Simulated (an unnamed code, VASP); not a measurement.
**Cu in VASP and in the unnamed code**

```xyz
2
Lattice="0.0000 2.6170 2.6170 2.6170 0.0000 2.6170 2.6170 2.6170 0.0000" Properties=species:S:1:pos:R:3 pbc="T T T"
Cu    0.0000    0.0000    0.0000
Cu    1.3085    1.3085    1.3085
```

Alike in both runs: task relaxation of cell and atoms; functional PBEsol; k mesh 18 × 18 × 18; occupations gaussian, width 0.1 eV; no spin polarisation.

```csv
,VASP,unnamed code
version,VASP 6.6.1,unnamed code
potentials or method,"VASP PAW PBE potentials, release 64 (Cu)","scalar-relativistic, plane waves, PAW"
plane-wave cutoff (eV),600,420
valence electrons in the cell,22,38
```

```csv
,VASP,unnamed code,unnamed code less VASP
"gap on the k mesh at the Fermi level, each at its own relaxed structure (eV)",none,none,-
relaxed volume (Å³/atom),18.00,17.89,-0.104
relaxed cell length with the largest relative difference (Å),3.706,3.699,-0.0072
```

A gap of «none» marks a metal or a gap that the smearing closes. The two sets of potentials don't hold the same shells in valence.

Caveats: the PAW data sets were made with another functional, which shifts forces and pressure a little (VASP).
